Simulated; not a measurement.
Level of theory: DFT PBE, scalar-relativistic, plane waves, PAW. Cutoff 420 eV, Γ-centred meshes of about 0.25 Å⁻¹ or finer for metals and 0.3 Å⁻¹ for insulators (2π included), Gaussian smearing. No spin polarisation.

These are static total energies at zero pressure.

Two forms of LaBe₂ were relaxed alike.

A.

```xyz
6
Lattice="4.1320 0.0000 0.0000 -2.0660 3.5784 0.0000 0.0000 0.0000 8.2458" Properties=species:S:1:pos:R:3 pbc="T T T"
La    0.0000    0.0000    6.0015
La    0.0000    2.3856    1.0282
Be    1.0355    1.7878    3.7400
Be    2.0660    0.0029    3.7400
Be    3.0965    1.7878    3.7400
Be    0.0000    0.0000    3.0528
```

B.

```xyz
6
Lattice="-2.0601 2.0601 6.8393 2.0601 -2.0601 6.8393 2.0601 2.0601 -6.8393" Properties=species:S:1:pos:R:3 pbc="T T T"
La    0.0000    2.0601    3.4196
La    0.0000    0.0000    0.0000
Be    2.0601    0.0000    2.2500
Be    0.0000    0.0000    8.0089
Be    2.0601    0.0000    4.5893
Be    0.0000    0.0000    5.6696
```

Question: Which is lower in energy, and by how much?

Answer: A is lower, by 163 meV/atom. A has space group P3m1 (No. 156), 20.3 Å³/atom and no gap on its mesh; B has the ThSi2 type, space group I4_1/amd (No. 141), 19.4 Å³/atom and no gap. Counting all near atoms (those within 1.25 times the shortest distance at each site; a slash parts the counts of unlike sites), A has La 6/7, Be 6 and B has La 12, Be 3. The lower one is the more open, so pressure narrows the difference. Even the lower one lies +0.07 eV/atom against the reference forms of the elements (uncorrected), so neither is stable at this level. In A, La on its first site is surrounded by 7 Be at 2.95–3.06 Å and 9 La at 4.05–4.13 Å; around La on its second site lie 6 Be at 2.96–3.13 Å and 9 La at 4.05–4.13 Å; Be on a site of symmetry m is surrounded by 6 Be at 2.06–2.18 Å and 3 La at 2.96–3.06 Å; 1 more site not described. In B, La is surrounded by 12 Be at 3.05–3.14 Å and 8 La at 3.99–4.12 Å; around Be lie 3 Be at 2.33–2.34 Å and 6 La at 3.05–3.14 Å. Both come from trial cells of a structure search.

The zero gap of P3m1 may come from the functional, which often closes small gaps, or the cell may be a true semimetal. With atoms moved at random, A came back. B had no clear such test and can be a saddle point.

Wall times, where recorded: PBE cell relaxation (2 runs, 6 atoms), 2.1 to 3.2 min each on one thread; PBE phonon run, 15 min on 3 threads. They ran on Intel Xeon at 2.7 GHz. Launch command of the longest: `dft run input.yaml --threads 3 --pin off --max-ram 7680MiB --backend cpu --events-out ev --progress --plain --runs-dir out`. The times give a sense of scale, and aren't a controlled comparison. The hosts were shared, so the times are rough. The program was a development build.
